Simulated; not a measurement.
Theory: DFT PBE, scalar-relativistic, plane waves, PAW, and for the lanthanide a 4f-in-core norm-conserving potential. Settings: cutoff 690 eV, Γ-centred meshes spaced at most about 0.3 Å⁻¹ (2π included), Gaussian smearing. No spin polarisation.

All energies are static (0 K, no zero-point motion).

Two relaxed structures of HoAuF4:

1.

```xyz
6
Lattice="4.2238 0.0000 0.0000 0.0000 3.4654 0.0000 -0.4890 0.0000 9.1840" Properties=species:S:1:pos:R:3 pbc="T T T"
Ho    1.8674    0.0000    4.5920
Au    2.1119    0.0000    0.0000
F     1.8715    1.7327    3.2658
F     1.8632    1.7327    5.9182
F    -0.2445    0.0000    4.5920
F     0.0000    0.0000    0.0000
```

2.

```xyz
6
Lattice="4.3278 0.0000 0.0000 0.0145 4.3279 0.0000 0.8813 0.9832 8.1196" Properties=species:S:1:pos:R:3 pbc="T T T"
Ho    2.1639    0.0000    0.0000
Au    2.6046    0.4916    4.0598
F     0.0000    0.0000    0.0000
F     2.1711    2.1640    0.0000
F     2.1670    4.3154    2.1621
F     3.0566    0.9957    5.9575
```

Problem. Which would you expect to be lower, and how large is the difference?

Solution. Cell 2 is lower, by 103 meV/atom. Cell 1 has space group P2/m (No. 10), 22.4 Å³/atom and a gap of 0.20 eV on its mesh; cell 2 has space group P-1 (No. 2), 25.3 Å³/atom and a gap of 2.76 eV. Counting F atoms around Au and Ho (those within 1.25 times the shortest such distance or 1.15 times the sum of covalent radii, 1.27 where that leaves under three), cell 1 and cell 2 both have Ho 6, Au 2. Both come from invented guesses.

No dispersion correction is applied, so the spacing and binding between layers, chains or molecules are poorly described (P2/m), and this can change margins and order among such cells. Spin–orbit coupling, which can matter for Au, is left out. Kohn–Sham gaps at this level usually fall short of measured ones. Cells relaxed within their symmetry can be saddle points.

The lanthanide is trivalent by construction, without f bands, f moments or other valences.
